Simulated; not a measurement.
Charge transition levels of an added O started as a split pair with an O atom in monoclinic HfO2 (first site at 0.464, 0.419, 0.580 in fractions of the cell)

Supercell of 97 atoms (a = 10.192 Å, b = 10.353 Å, c = 10.541 Å, α = 90.00°, β = 99.61°, γ = 90.00°), the single k point (¼, ¼, ¼) without its symmetry partners, the program with PAW and plane waves, without spin–orbit coupling. Each charge state was relaxed with PBEsol; other functionals are single points on PBEsol atoms; where several starts ran, each row takes the lowest. The valence top and gap of the host come from its small cell on a dense mesh, with the band extrema sought between the mesh points, lined up by the mean potential. Energies hold the monopole and alignment terms (assumed dielectric constant 18) and put the Fermi level at the host's valence top.

PBEsol (host gap 3.97 eV):

```
charge  energy less that of q = +1 (eV)  moment (μB)  nearest atoms to the placed atom or the middle of the vacant sites (Å)
    +1                            0.000          1.0                       O 1.41, Hf 2.16, Hf 2.26, Hf 2.31, O 2.53, O 2.55
     0                            0.202  0 (no spin)                       O 1.48, Hf 2.18, Hf 2.26, Hf 2.48, O 2.48, O 2.58
    −1                            2.037          1.0                       O 2.08, Hf 2.08, Hf 2.14, Hf 2.20, O 2.57, O 2.59
    −2                            3.055  0 (no spin)                       Hf 2.03, Hf 2.06, Hf 2.18, O 2.40, O 2.56, O 2.57
```

Question: Where do the PBEsol transition levels lie? A level (q/q′) is [E(q′) − E(q)]/(q − q′).

Answer: Among the charges computed, from the valence top: (+1/0) at 0.20 eV; (0/−2) at 1.43 eV. The state −1 is never the lowest among those computed.

Question: With a host gap of 5.67 eV, estimate where HSE06 puts the levels of the charges +1, 0, −1, −2.

Answer: Among the charges computed, from the valence top: (+1/0) at 0.88 eV; (0/−2) at 2.45 eV. The state −1 is never the lowest among those computed.

HSE06 (host gap 5.67 eV):

```tsv
charge	energy less that of q = +1 (eV)	moment (μB)	nearest atoms to the placed atom or the middle of the vacant sites (Å)
+1	0.000	1.0	O 1.41, Hf 2.16, Hf 2.26, Hf 2.31, O 2.53, O 2.55
0	0.877	0 (no spin)	O 1.48, Hf 2.18, Hf 2.26, Hf 2.48, O 2.48, O 2.58
−1	3.796	1.0	O 2.08, Hf 2.08, Hf 2.14, Hf 2.20, O 2.57, O 2.59
−2	5.779	0 (no spin)	Hf 2.03, Hf 2.06, Hf 2.18, O 2.40, O 2.56, O 2.57
```

Question: By HSE06 the formation energies against the elements at the valence top are 1.08 eV (q = +1), 1.96 eV (q = 0), 4.87 eV (q = −1), 6.86 eV (q = −2). Which of these states is stable with the Fermi level 2.83 eV above the valence top?

Answer: E(q) + q·E_F gives 3.91 eV (q = +1), 1.96 eV (q = 0), 2.04 eV (q = −1), 1.20 eV (q = −2), so q = −2 (charges beyond the list could lie lower).

A level within a few tenths of an eV of an edge may be shallow, or near the edge only because that functional's gap is too small. A cell of this size at one k point can't place a shallow carrier.

Semilocal functionals tend to spread a hole or an electron that a hybrid traps, and a hybrid on PBEsol atoms lacks the distortion that traps it.

Each state relaxed from few starts and may have missed a lower structure; the structure can change with the charge, also beyond the atoms listed.

The extra oxygen behaves as a peroxide that electrons can split. The neutral state's O–O distance of 1.48 Å is typical of a peroxide, whose π* orbitals are full, so further electrons must enter the strongly antibonding σ* orbital. One electron stretches the pair to 2.08 Å, which suggests a weak three-electron bond; a second leaves two separate oxide ions, held by the surrounding Hf. Bond breaking and the electrostatic gain from Hf outweigh the repulsion between the added electrons, so both functionals give negative-U behaviour, with −1 unstable against disproportionation into 0 and −2. Removing an electron instead empties part of π* and shortens the bond to 1.41 Å.

In HSE06 the two-electron level lies somewhat below midgap, so the defect is a deep double acceptor that could compensate donors when the Fermi level is higher. The same functional makes the peroxide a possible hole trap, with (+1/0) low in the gap but clear of the valence top. These are equilibrium levels; the large change in O–O distance implies that optical transition energies would differ considerably.

Time and hardware: 14 of the runs behind this (inputs of 2 to 97 atoms) took 1.6 s to 25 min of wall time each (median 37 s), on one NVIDIA GB200 or GB300 GPU, with 8 threads of Arm Neoverse V2. Among them: PBEsol single point (3 runs, 2 to 12 atoms), 1.6 to 7 s each on one NVIDIA GB300 GPU, with 8 threads; PBEsol relaxation (3 runs, 97 atoms), 30 to 51 s each on one NVIDIA GB300 GPU, with 8 threads; HSE06 single point (7 runs, 2 to 97 atoms), 3.9 s to 25 min each on one NVIDIA GB200 or GB300 GPU, with 8 threads. Launch command of the longest: `dft run in.yaml --threads 8 --pin off --max-ram 76000MiB --runs-dir r --events-out ev --progress --plain --backend cuda --devices 0,`. Each time covers all that its run computed. The machines were shared, and the program was a development build.
